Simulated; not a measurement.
Runs of the program on TePt. Symmetry: F-43m, No. 216, cubic system. Conventional cell: a = 5.746 Å, b = 5.746 Å, c = 5.746 Å, α = 90.00°, β = 90.00°, γ = 90.00°. Around Te (site symmetry -43m) lie 4 Pt at 2.49 Å. Around Pt (site symmetry -43m) lie 4 Te at 2.49 Å. The cell was built by a generator and needn't be a form met in nature.

```csv
task,level,spin,cell,gap on the mesh (eV),pressure (GPa),relaxed volume (Å³/atom)
relaxation of cell and atoms,HSE06,off,relaxed,none,0.0,26.42
relaxation of cell and atoms,HSE03,off,relaxed,none,0.0,(a)
single point,HSE06,"SOC, no magnetisation",as given,none,13.9,-
single point,B3LYP,off,as given,none,(b),-
relaxation of cell and atoms,B3LYP,off,relaxed,none,0.0,27.92
```

Alike in all rows: potentials or basis built-in PAW; k mesh 4 × 4 × 4; cutoff (eV) 420; smearing fermi-dirac 0.05 eV; the mesh is coarse, so values aren't converged.

Fill in the values left out.

(a) 26.53; (b) 20.7.

Caveats: all runs use coarse meshes; the PAW data sets come from PBE, with cores solved anew for the run's functional, which leaves a small shift of forces and pressure; the plane-wave basis is chosen anew once the cell has moved, so the energies of steps on either side of that aren't comparable (some runs); the thresholds are loose for stress (some runs); so large a pressure means that the cell lies far from this level's equilibrium, or that cutoff or potentials fall short (some runs); the volume moved by over 15 % (some runs).

A k mesh can miss the band edges, and rows without SOC leave out spin-orbit coupling on Pt, Te.

A gap of «none» marks a metal or a gap under the smearing width.

Time and hardware: 5 timed runs behind this (inputs of 2 atoms) took 8.1 to 82 s of wall time each (median 43 s), on 2 threads of AMD EPYC 7R13 (Zen 3) or Arm Neoverse V1, plus one NVIDIA H100 GPU for 3 of the runs. Among them: B3LYP single point, 8.1 s on one NVIDIA H100 GPU, with 2 threads; HSE06 single point with spin-orbit coupling, 82 s on 2 threads. This isn't a like-for-like benchmark. The hosts were shared with other jobs. The program was a development build.
